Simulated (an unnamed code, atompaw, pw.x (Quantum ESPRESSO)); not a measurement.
Ti (Z = 22) (bcc): variants of one PAW (atompaw) potential in the solid

titanium, PAW, made with atompaw 4.2.0.5 (PBEsol, scalar-relativistic). Core [Ne] 3s2, reference 3p6 3d2 4s2 4p0. Waves: 4s (bound); 4s channel at 4.5 Ry; 3p (bound); 4p (bound, empty); 3d (bound); 3d channel at 4.9 Ry; 4f channel at 0.05 Ry. Local part: troulliermartins scheme with l = 4 at 0 Ry, radius 2.85 bohr. Core correction: smooth core density matched at 1.80 bohr. Augmentation charge: sinc compensation charge, radius 2.10 bohr; PAW radius 2.90 bohr; waves and projectors: bloechl.

Crystal test: bcc Ti in pw.x 7.5, no spin, 14³ k-points, Fermi–Dirac smearing 0.01 Ry, cutoffs set for each file from its atomic test. The reference is all-electron LAPW (unnamed code) with the same functional, mesh and smearing; V0 and B0 come from Birch–Murnaghan fits to the pressures at five volumes. Errors are pseudo minus all-electron; Δ is the rms difference of the E(V) curves that follow from these fits, minima aligned, over ±6 % about the mean V0. Mesh and smearing are coarse, so the numbers serve the comparison and aren't converged zero-temperature values; the lattice is a test structure that the element need not adopt.

All-electron: a0 = 3.218 Å (V0 = 16.66 Å³/atom), B0 = 110.7 GPa.

Base: The largest radius (2.90 bohr) exceeds half the bond length (2.63 bohr), so the spheres overlap, which is one possible source of error among others. This is a poor potential for the solid.

| change | cutoffs (Ry) | pw.x | a0 (Å) | a0 error (%) | B0 error (%) | Δ (meV/atom) | mean pressure error (GPa) |
| --- | --- | --- | --- | --- | --- | --- | --- |
| base | 40/400 | converged | 3.191 | -0.83 | -1.0 | 9.9 | -2.66 |
| local potential troulliermartins scheme with l = 4 at 0 Ry, radius 1.36 bohr | 135/900 | failed: no self-consistency to 1e-9 Ry within 70 iterations | – | – | – | – | – |
| local potential troulliermartins scheme with l = 4 at 0 Ry, radius 1.72 bohr | 75/750 | converged | 3.170 | -1.49 | +1.7 | 17.9 | -4.73 |
| local potential troulliermartins scheme with l = 4 at 0 Ry, radius 2.28 bohr | 40/400 | converged | 3.174 | -1.35 | -0.5 | 16.1 | -4.24 |
| local potential troulliermartins scheme with l = 4 at 0 Ry, radius 2.78 bohr | 40/400 | converged | 3.189 | -0.90 | -1.0 | 10.7 | -2.88 |

Task: Give the row for: local potential troulliermartins scheme with l = 4 at 0 Ry, radius 2.02 bohr.

Result: pw.x: converged; mean pressure error (GPa): -4.76; a0 (Å): 3.169; a0 error (%): -1.51; B0 error (%): -0.1; Δ (meV/atom): 18.0.

Time and hardware: 6 of the runs behind this (atompaw) took 24 to 25 s of wall time each (median 24 s), on one thread of Intel Xeon Platinum 8124M. Launch command: `atompaw < Ti.input > Ti.log`. The hosts were shared with other jobs, which can slow a run.
